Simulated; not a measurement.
# RbCl: relaxed-ion elastic tensor

Theory: DFT PBE, scalar-relativistic, plane waves, PAW. Settings: 420 eV plane-wave cutoff, Γ-centred 6×6×4 mesh, fixed occupations. No spin polarisation.

Equilibrium structure at this level:
```
CELL_PARAMETERS angstrom
4.61495 0.00000 0.00000
-2.30747 3.99666 0.00000
0.00000 0.00000 8.12877
ATOMIC_POSITIONS crystal
Rb 0.33333 0.66667 0.25000
Rb 0.66667 0.33333 0.75000
Cl 0.00000 0.00000 0.00000
Cl 0.00000 0.00000 0.50000
```

It was reached by relaxing an invented guess, and it needn't be the stable form of this composition.

Task: Give the relaxed-ion elastic constants (GPa, Voigt order xx yy zz yz xz xy, on the Cartesian axes of the cell above).

Result:
```
20.9 10.2  8.3  0.0  0.0  0.0
10.2 20.9  8.3  0.0  0.0  0.0
 8.3  8.3 30.6  0.0  0.0  0.0
 0.0  0.0  0.0  8.0  0.0  0.0
 0.0  0.0  0.0  0.0  8.0  0.0
 0.0  0.0  0.0  0.0  0.0  5.4
```

Task: Is the crystal stable against homogeneous strain?

Result: Yes: the least eigenvalue of the tensor is 5.4 GPa.

Task: And the moduli of a polycrystal (Hill averages)?

Result: B = 14 GPa, G = 7 GPa, E = 18 GPa, ν = 0.28.

Timing: the PBE elastic-constant run behind this (4 atoms in its input) took 71 s (wall time) on one thread of Intel Xeon Platinum 8223CL (Skylake/Cascade Lake), with a peak memory of 0.49 GiB. The host was shared, so the time is rough. The program was a development build.
